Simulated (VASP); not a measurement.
Ti2Te2P:

```
Ti P Te
1.0
     3.62902    0.00000    0.00000
    -1.81451    3.14283    0.00000
     0.00000    0.00000    9.25680
Ti P Te
2 1 2
Direct
  0.33333 0.66667 0.85459
  0.66667 0.33333 0.14541
  0.00000 0.00000 0.00000
  0.66667 0.33333 0.66165
  0.33333 0.66667 0.33835
```

The cell was built by a generator and needn't be a form met in nature.

* Program: VASP 6.6.1
* Task: relaxation of cell and atoms
* Functional: PBE
* Potentials or basis: VASP PAW PBE potentials, release 64 (Ti_sv, P, Te)
* Cutoff: 600 eV
* k mesh: 9 × 9 × 3
* Occupations: gaussian, width 0.03 eV
* Spin: no spin polarisation

At the start: pressure 2.3 GPa; volume 21.12 Å³/atom.

Question: How do energy, volume and symmetry change on relaxing?

Answer: Over 36 steps the energy falls by 26.5 meV/atom and the volume is 23.23 Å³/atom (+10.0 %); space group P-3m1 (No. 164, to 0.05 Å).

The path:
| step | energy change (eV) | largest force (eV/Å) | pressure (GPa) | volume (Å³) |
| --- | --- | --- | --- | --- |
| 1 | 0.0000 | 0.5888 | 2.31 | 105.58 |
| 2 | -0.0296 | 0.5700 | -1.77 | 110.30 |
| 3 | -0.0377 | 0.3920 | -0.59 | 108.77 |
| 4 | -0.0584 | 0.3675 | -0.18 | 108.69 |
| 5 | -0.0797 | 0.3125 | 0.80 | 108.49 |
| 6 | -0.0980 | 0.2345 | 0.27 | 109.97 |
| 7 | -0.1134 | 0.1220 | -0.48 | 112.52 |
| 8 | -0.1148 | 0.1289 | -0.73 | 113.51 |
| 9 | -0.1235 | 0.1829 | 0.14 | 113.45 |
| 10 | -0.1240 | 0.2004 | 0.43 | 113.43 |
| 11 | -0.1306 | 0.0322 | 0.22 | 114.52 |
| 12 | -0.1309 | 0.0378 | 0.19 | 114.86 |
| 13 | -0.1314 | 0.0606 | -0.17 | 115.60 |
| 14 | -0.1314 | 0.0581 | -0.17 | 115.53 |
| 15 | -0.1319 | 0.0207 | -0.06 | 115.67 |
| 16 | -0.1319 | 0.0185 | -0.06 | 115.66 |
| 17 | -0.1319 | 0.0105 | 0.05 | 115.53 |
| 18 | -0.1319 | 0.0101 | 0.06 | 115.52 |
| 19 | -0.1320 | 0.0155 | 0.04 | 115.59 |
| 20 | -0.1320 | 0.0227 | 0.00 | 115.63 |
| 21 | -0.1320 | 0.0193 | 0.01 | 115.61 |
| 22 | -0.1320 | 0.0202 | 0.01 | 115.69 |
| 23 | -0.1321 | 0.0224 | -0.08 | 115.95 |
| 24 | -0.1321 | 0.0237 | -0.09 | 116.04 |
| 25 | -0.1321 | 0.0249 | -0.16 | 116.21 |
| 26 | -0.1321 | 0.0239 | -0.14 | 116.11 |
| 27 | -0.1321 | 0.0237 | -0.13 | 116.07 |
| 28 | -0.1321 | 0.0228 | -0.12 | 116.08 |
| 29 | -0.1322 | 0.0190 | -0.11 | 116.11 |
| 30 | -0.1322 | 0.0218 | -0.09 | 116.16 |
| 31 | -0.1323 | 0.0335 | -0.06 | 116.27 |
| 32 | -0.1323 | 0.0293 | -0.04 | 116.24 |
| 33 | -0.1324 | 0.0146 | 0.03 | 116.16 |
| 34 | -0.1324 | 0.0116 | 0.04 | 116.14 |
| 35 | -0.1324 | 0.0100 | 0.04 | 116.12 |
| 36 | -0.1324 | 0.0036 | 0.04 | 116.15 |

Final structure:
```
Ti P Te
1.0
     3.63906    0.00000    0.00000
    -1.81953    3.15152    0.00000
     0.00000    0.00000   10.12768
Ti P Te
2 1 2
Cartesian
  0.0000 2.1010 8.8084
  1.8195 1.0505 1.3193
  -1.8195 3.1515 0.0000
  1.8195 1.0505 6.9695
  0.0000 2.1010 3.1582
```

Caveat: this functional lacks dispersion, which binds the layers, so the pressure and a relaxed spacing across them are unreliable.

The PBE cell relaxation behind this (5 atoms in its input) took 21 min on one MPI rank of Intel Xeon 6975P-C (Granite Rapids). Command: `mpirun -np 1 vasp_std > vasp.out`. The host was shared with other jobs, which can slow a run.
